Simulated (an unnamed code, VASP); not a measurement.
## One calculation of SrTe, two programs

File POSCAR:

```
SrTe
1.0
    0.0000000000      3.5274157162      3.5274157162
    3.5274157162      0.0000000000      3.5274157162
    3.5274157162      3.5274157162      0.0000000000
Sr Te
1 1
Direct
    0.0000000000      0.0000000000      0.0000000000
    0.2500000000      0.2500000000      0.2500000000
```

Contents of INCAR.step1:

```
SYSTEM = SrTe
PREC = Accurate
ENCUT = 520
EDIFF = 1E-5
ISMEAR = 0
SIGMA = 0.01
LREAL = .False.
LASPH = .True.
NELM = 100
ALGO = Normal
ISIF = 2
LWAVE = .True.
GGA = PE
NBANDS = 15
```

The input INCAR.step2:

```
SYSTEM = SrTe
PREC = Accurate
ENCUT = 520
EDIFF = 1E-6
ISMEAR = 0
SIGMA = 0.01
LREAL = .False.
LASPH = .True.
NELM = 100
ALGO = Normal
ISIF = 2
LWAVE = .False.
LCHARG = .True.
GGA = PE
LHFCALC = .True.
HFSCREEN = 0.2079
PRECFOCK = Normal
LELF = .True.
LVHAR = .True.
ISTART = 1
NBANDS = 15
```

KPOINTS

```
Automatic mesh
0
Gamma
  4 4 4
  0 0 0
```

Input for the unnamed code:

```yaml
crystal:
  lattice:
    - [0.0, 3.5274157162, 3.5274157162]
    - [3.5274157162, 0.0, 3.5274157162]
    - [3.5274157162, 3.5274157162, 0.0]
  atoms:
    - { symbol: Sr, position: [0.0, 0.0, 0.0] }
    - { symbol: Te, position: [0.25, 0.25, 0.25] }
kpoints:
  mp_grid: { grid: [4, 4, 4] }
  band_path:
    path:
      - [0.0, 0.0, 0.0]
      - [-0.5, -0.5, 0.0]
      - [-0.375, -0.375, 0.25]
      - [-0.375, 0.0, 0.375]
      - [0.0, 0.0, 0.5]
      - [-0.5, -0.25, 0.25]
      - [0.0, 0.5, 0.5]
    npoints: 1
hamiltonian:
  xc: hse06
scf:
  occupations: { method: fixed }
  n_extra_bands: 4
output:
  forces: true
  stress: true
  eigenvalues: true
```

Change from the starting cell: hydrostatic strain -5.3%.

Alike in both runs: task single point; functional HSE06; k mesh 4 × 4 × 4; no spin polarisation.

|  | VASP | unnamed code |
| --- | --- | --- |
| version | VASP 6.6.1 | unnamed code |
| potentials or method | VASP PAW PBE potentials, release 64 (Sr_sv, Te) | plane waves, PAW |
| plane-wave cutoff (eV) | 520 | 420 |
| occupations | gaussian, width 0.01 eV | fixed |
| valence electrons in the cell | 16 | 26 |

|  | VASP | unnamed code | unnamed code less VASP |
| --- | --- | --- | --- |
| gap on the k mesh at the Fermi level (eV) | 3.86 | 3.85 | -0.009 |
| pressure (GPa) | 5.1 | 5.1 | 0.00 |

The two sets of potentials don't hold the same shells in valence. The unnamed code warned: «stress_exchange_threshold_loose».

Caveats: the PAW data sets were made with another functional, which shifts forces and pressure a little (VASP); spin-orbit coupling is left out, which moves the levels of the heavy elements. A k mesh can miss the band edges.

Cost of the runs:

|  | unnamed code | VASP |
| --- | --- | --- |
| wall time | 20 s | not given |
| run on | 4 threads | 1 core |
| processor | Arm Neoverse V1 | Intel Xeon Platinum 8559C (Emerald Rapids) |
| launch command | `dft run input.yaml --threads 4 --pin off --max-ram 3686MiB --backend cpu --events-out ev --progress --plain --runs-dir out` | `mpirun -np 1 vasp_std > vasp.out` |

Each time is that of a single run on a shared host, so it is rough. A time includes anything else that the run computed. The unnamed code was a development build.
